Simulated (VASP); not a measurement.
# BNH₆: convergence, self-consistent run

BNH₆, molecule in box, 8 atoms in the cell. RPBE; PAW potentials B, N, H (PBE set). VASP 6.6.1.

Wanted: levels at the zone centre within 0.01 eV.

What the run is for: levels.

Levels at the zone centre: counted from the valence top at that point.

POSCAR:
```
BH6N
1.0
   12.0000000000      0.0000000000      0.0000000000
    0.0000000000     12.0000000000      0.0000000000
    0.0000000000      0.0000000000     12.0000000000
B N H
1 1 6
Direct
    0.4924750000      0.5172291700      0.4416458300
    0.5256250000      0.4750708300      0.5672375000
    0.5019000000      0.4356291700      0.3828458300
    0.3973666700      0.5504708300      0.4489958300
    0.5587833300      0.5902125000      0.4197291700
    0.5201500000      0.5385791700      0.6228208300
    0.6048000000      0.4453875000      0.5692041700
    0.4739166700      0.4132875000      0.5929708300
```

The series start from Plane-wave cutoff (eV): 520; Precision mode (PREC): Accurate; Bands in all (NBANDS): 23; Projection operators (LREAL): False; Electronic algorithm: ALGO=Normal. Each series keeps the choices made before it, and each single choice may use up half of a tolerance.

## Plane-wave cutoff (eV)

| Plane-wave cutoff (eV) | Levels at the zone centre, largest deviation (eV) | SCF iterations | Time (s) |
|---|---|---|---|
| 400 | 0.005 | 27 | 131 |
| 460 | 0.001 | 27 | 171 |
| 520 | 0.001 | 27 | 253 |
| 600 | 0.000 | 27 | 225 |
| 720 (reference) | 0.000 | 27 | 328 |

## Precision mode (PREC)

| Precision mode (PREC) | Levels at the zone centre, largest deviation (eV) | SCF iterations | Time (s) |
|---|---|---|---|
| SingleN | 0.044 | 27 | 27 |
| Normal | 0.004 | 27 | 54 |
| Accurate (reference) | 0.000 | 27 | 131 |

## Bands in all (NBANDS)

| Bands in all (NBANDS) | Levels at the zone centre, largest deviation (eV) | SCF iterations | Time (s) |
|---|---|---|---|
| 8 | 0.000 | 27 | 44 |
| 9 | 0.000 | 27 | 44 |
| 11 | 0.000 | 26 | 45 |
| 14 | 0.001 | 26 | 41 |
| 23 | 0.000 | 27 | 54 |
| 39 (reference) | 0.000 | 27 | 61 |

## Projection operators (LREAL)

| Projection operators (LREAL) | Levels at the zone centre, largest deviation (eV) | SCF iterations | Time (s) |
|---|---|---|---|
| False | 0.000 | 27 | 44 |
| Auto, ROPT -0.0001 | 0.000 | 27 | 43 |
| Auto, ROPT -0.00025 | 0.000 | 27 | 38 |
| Auto, ROPT -0.0005 | 0.000 | 27 | 42 |
| Auto, ROPT -0.001 | 0.000 | 27 | 39 |
| Auto, ROPT -0.002 | 0.000 | 27 | 40 |

## Electronic algorithm

| Electronic algorithm | Levels at the zone centre, largest deviation (eV) | SCF iterations | Time (s) |
|---|---|---|---|
| ALGO=Normal | 0.000 | 27 | 44 |
| ALGO=Fast | 0.001 | 29 | 43 |
| ALGO=VeryFast | no result | 120 | 224 |
| ALGO=All ISEARCH=1 | 0.000 | 22 | 46 |
| ALGO=All ISEARCH=0 | 0.000 | 22 | 52 |
| ALGO=Damped TIME=0.4 | 0.000 | 27 | 40 |
| ALGO=Damped TIME=0.1 | 0.000 | 48 | 58 |

## Question

The rows run from the loosest to the tightest (no order: projection operators, electronic algorithm). For each series: choose the loosest value from which every tighter one stays within half of the tolerance; where there is no order, keep the first row unless others stay within half of the tolerance and take at least 30 % less time, and then take the fastest.

## Answer

- Plane-wave cutoff (eV): 400
- Precision mode (PREC): Normal
- Bands in all (NBANDS): 8
- Projection operators (LREAL): False
- Electronic algorithm: ALGO=Normal

## All choices together

| Input | Levels at the zone centre, largest deviation (eV) | Time (s) |
|---|---|---|
| the program's defaults (naive) | 0.014 | 37 |
| chosen settings | 0.001 | 44 |
| reference settings throughout | 0.000 | 348 |

The tolerance is met.

Values of the reference run: Levels at the zone centre: -0.0007, 0, 5.01 eV from the valence top at Gamma.

## The input

INCAR:
```
ALGO = Normal
EDIFF = 1E-6
EFERMI = MIDGAP
ENCUT = 400
GGA = RP
GGA_COMPAT = False
ISIF = 0
ISMEAR = 0
LASPH = True
LCHARG = False
LREAL = False
LWAVE = False
NBANDS = 8
NELM = 120
NELMDL = -8
PREC = Normal
SIGMA = 0.03
```

KPOINTS:
```
k-points
0
Gamma
  1 1 1
```

Commands:
```
cat potpaw_PBE.64/B/POTCAR potpaw_PBE.64/N/POTCAR potpaw_PBE.64/H/POTCAR > POTCAR
mpirun -np 1 vasp_gam > vasp.out
```

The chosen input took VASP 6.6.1 44 s on 1 core (Intel Xeon Platinum 8259CL @ 2.50GHz (Skylake/Cascade Lake)), a shared host.

## An input that fails: too few bands

VASP's message: The number of bands is not sufficient to hold all electrons. I am sorry, but this calculation does not make sense. If you want to calculate only selected states, you need to set either EFERMI or EREF. EREF specifies around which energy states are supposed to be calculated. I found NBANDS = 6, NELECT = ….

Changes against the starting input:
```
- NELM = 120
- NBANDS = 23
+ NELM = 96
+ NBANDS = 6
```
